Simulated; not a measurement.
**AlBO₃ (β-Ga2O3 sites, Cm) by several functionals**

All numbers come from a plane-wave code. The calculation is spin-unpolarised, and the structure need not be a phase that has been made.

The cell is AlBO₃ on the sites of β-Ga2O3 (relaxed group Cm); cell and atoms were relaxed with r2SCAN. It is monoclinic, Cm (No. 8); conventional cell a = 10.348 Å, b = 2.805 Å, c = 6.759 Å, β = 119.9°, 8.50 Å³ an atom. Al has 4 O at 1.70–1.81 Å; B has 4 O at 1.34–1.68 Å; Al has 5 O at 1.72–1.96 Å; B has 4 O at 1.45–1.62 Å; O has 2 B at 1.62 Å and 1 Al at 1.81 Å; O has 1 B at 1.47 Å and 2 Al at 1.79 Å; O has 1 B at 1.34 Å and 1 Al at 1.72 Å; O has 1 B at 1.45 Å and 2 Al at 1.79–1.96 Å (further sites aren't listed).

```
Al B O
1.0
     5.06625   -1.40254   -1.05023
     5.06625    1.40254   -1.05023
    -2.11385    0.00000    6.42025
Al B O
2 2 6
Direct
  0.69171 0.69171 0.19067
  0.00941 0.00941 0.70111
  0.31477 0.31477 0.82643
  0.96331 0.96331 0.23145
  0.55193 0.55193 0.27613
  0.40958 0.40958 0.72154
  0.16771 0.16771 0.67781
  0.89019 0.89019 0.36651
  0.86125 0.86125 0.98298
  0.14015 0.14015 0.02537
```

On this one geometry the levels give:
```json
{"level": "PBE", "k mesh": "10×10×4", "gap (eV)": "4.43", "kind": "indirect", "edges": "M₂ → Γ", "least direct gap (eV)": "4.44", "rough cost": "50 core-seconds"}
{"level": "r2SCAN", "k mesh": "10×10×4", "gap (eV)": "5.06", "kind": "indirect", "edges": "M₂ → Γ", "least direct gap (eV)": "5.07", "rough cost": "90 core-seconds"}
{"level": "HSE06", "k mesh": "6×6×4", "gap (eV)": "6.16", "kind": "indirect", "edges": "M₂ → Γ", "least direct gap (eV)": "6.17", "rough cost": "11 core-minutes"}
{"level": "PBE0", "k mesh": "6×6×4", "gap (eV)": "6.92", "kind": "indirect", "edges": "M₂ → Γ", "least direct gap (eV)": "6.92", "rough cost": "10 core-minutes"}
```
PBE: smearing of 0.02 eV; the others have fixed occupations.
Wave cutoffs: 420 eV, 500 eV (r2SCAN).
Costs come from shared machines and give only the order; PBE's includes the band path. The runs had 4 threads of Arm Neoverse V2, with other jobs on the host.

With HSE06 the valence top lies at M₂ and the conduction bottom at Γ, 6.16 eV higher; the smallest vertical gap, at Γ, is 6.17 eV. Least and direct gap differ so little that the kind isn't settled.

r2SCAN covers 36 % of the step from PBE to HSE06, while HSE06 needs about 7 times r2SCAN's rough cost (on a coarser mesh). Direct and least gap lie within 0.04 eV at some levels, so the kind of gap isn't settled.

r2SCAN (ground state on 8×8×4): ε∞: a tensor with principal values 2.95, 3.07, 3.11. Born charges, averaged over directions: Al +2.69 to +2.99, B +2.62 to +2.73, O -1.89 to -1.74 e.
